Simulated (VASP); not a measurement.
# C₂H₂F₂, molecular dynamics at constant energy: which settings are enough?

C₂H₂F₂, molecule in box, 6 atoms in the cell. PBE, molecular dynamics; PAW potentials C, F, H (PBE set). VASP 6.6.1.

Wanted: spread of the conserved energy within 0.5 meV/atom.

Ensemble: NVE; Starting temperature (K): 1000; Hydrogen mass (amu): natural.

POSCAR:
```
HCF
1.0
   11.0000000000      0.0000000000      0.0000000000
    0.0000000000     12.0000000000      0.0000000000
    0.0000000000      0.0000000000     13.0000000000
C F H
2 2 2
Direct
    0.4854818200      0.5467208300      0.4561538500
    0.5055636400      0.4745875000      0.5303461500
    0.4546636400      0.4771708300      0.6216923100
    0.5795818200      0.3889625000      0.5244153800
    0.5318545500      0.5375208300      0.3835384600
    0.4227818200      0.6145375000      0.4684769200
```

## Time step (fs)

| Time step (fs) | Spread of the conserved energy (meV/atom) |
|---|---|
| 3 | 3052.30 |
| 2 | 8.77 |
| 1.5 | 3.50 |
| 1 | 1.72 |
| 0.75 | 0.94 |
| 0.5 | 0.40 |
| 0.25 (reference) | 0.10 |

Chosen: 0.5, the loosest value from which every tighter one stays within the tolerance.

## All choices together

| Input | Spread of the conserved energy (meV/atom) |
|---|---|
| chosen settings | 0.40 |
| reference settings throughout | 0.10 |

The tolerance is met.

## The input

INCAR:
```
SYSTEM = HCF
GGA      = PE             ! functional
PREC     = Normal         ! precision mode
ENCUT    = 400            ! plane-wave cutoff, eV
EDIFF    = 1E-6           ! SCF threshold, eV
NELMIN   = 4            
NELM     = 60             ! most SCF steps
ALGO     = Normal         ! electronic algorithm
LREAL    = Auto         
LASPH    = .True.         ! aspherical terms in the spheres
ISMEAR   = 0              ! smearing method
SIGMA    = 0.05           ! smearing width, eV
ISYM     = 0            
LWAVE    = .False.        ! write WAVECAR
LCHARG   = .False.        ! write CHGCAR
IBRION   = 0              ! ionic algorithm
NSW      = 80             ! ionic steps
POTIM    = 0.5            ! step
TEBEG    = 1000         
MDALGO   = 1            
ANDERSEN_PROB= 0.0          
ISIF     = 0              ! what is computed and relaxed
RANDOM_SEED= 863389 0 0   
NCORE    = 4             
```

KPOINTS:
```
k-points
0
Gamma
  1 1 1
```

Commands:
```
cat potpaw_PBE.64/C/POTCAR potpaw_PBE.64/F/POTCAR potpaw_PBE.64/H/POTCAR > POTCAR
mpirun -np 4 vasp_gam > vasp.out
```

Limits: 40 fs of 6 atoms are too short for converged averages; so short a run can't show a slow drift of the energy.

The chosen input took VASP 6.6.1 134 s on 4 cores (Intel Xeon 6975P-C (Granite Rapids)), a shared host.

## An input that fails: time step far too long

It runs to its end, but against the unchanged starting input it is off by 9.22e5 meV/atom in the spread of the conserved energy.

Changes against the starting input:
```
- NSW = 80
- POTIM = 0.5
+ NSW = 20
+ POTIM = 5
```
